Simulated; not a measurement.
One geometry, model In2O in the CdI2 structure, strained and with atoms displaced, one atom being moved towards a neighbour, was computed with LDA (PW92), PBE and r2SCAN (all-electron, scalar-relativistic, no spin; LAPW for LDA (PW92), PBE, unfrozen PAW datasets for the rest). Coarse mesh: 3×3×1 Γ-centred, σ = 0.15 eV (Fermi–Dirac). For a metal, stress, forces and moments on so few k-points can be far from the converged ones.

```
O In
1.0
     3.50856    0.07246   -0.00826
    -1.69153    2.78169   -0.09757
    -0.01349   -0.19176    5.92698
O In
1 2
Direct
  0.91776 0.75897 0.88228
  0.16365 0.27882 0.08157
  0.51903 0.95722 0.58164
```

That is 19.50 Å³ an atom; atoms are numbered as listed.

| run | pressure (GPa) | r.m.s. force (eV/Å) | force on In2 (eV/Å) |
| --- | --- | --- | --- |
| run 1 | 18.47 | 5.194 | -0.177 4.887 4.156 |
| run 2 | 16.42 | 5.066 | -0.205 4.782 3.995 |
| run 3 | 11.93 | 4.714 | -0.192 4.510 3.523 |

Question: Match the runs to the functionals.

Answer: run 1 is PBE, run 2 is r2SCAN, run 3 is LDA (PW92).
